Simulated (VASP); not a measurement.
TePt under changes of volume

One of the cells (34.855 Å³/atom); the others are scaled copies at fixed shape and fractional positions:

```
Pt Te
1.0
     0.00000    3.26653    3.26653
     3.26653    0.00000    3.26653
     3.26653    3.26653    0.00000
Pt Te
1 1
Direct
  0.00000 0.00000 0.00000
  0.25000 0.25000 0.25000
```

Measurements of this composition are mostly on another form, of space group No. 166.

| Item | Value |
| --- | --- |
| Program | VASP 6.6.1 |
| Functional | PBE |
| Potentials or basis | VASP PAW PBE potentials, release 64 (Pt, Te) |
| Cutoff | 520 eV |
| k mesh | 7 × 7 × 7 |
| Occupations | fermi-dirac, width 0.05 eV |
| Spin | no spin polarisation |

```csv
volume (Å³/atom),energy over the lowest point (meV/atom),pressure (GPa)
32.121,0.00,-9.0
32.804,39.72,-9.6
33.488,81.97,-10.2
34.855,172.44,-11.0
35.538,?,?
36.222,268.56,-11.5
```

Question: What does the run at 35.538 Å³/atom give?

Answer: Energy over the lowest point 219.94 meV/atom; pressure -11.2 GPa.

Worked out: A Birch-Murnaghan fit of order 3 (a polynomial in V^(-2/3)) to the other rows has no minimum within the range. It gives 219.90 meV/atom at 35.538 Å³/atom, against the run's 219.94, and -dE/dV = -11.3 GPa, against -11.2.

Energies are extrapolated to zero smearing.

Time and hardware: 5 timed runs behind this (PBE equation of state; inputs of 2 atoms) took 9.9 to 11 s of wall time each (median 11 s), on one MPI rank of Intel Xeon 6975P-C (Granite Rapids). Launch command: `mpirun -np 1 vasp_std > vasp.out`. The hosts were shared with other jobs, which can slow a run.
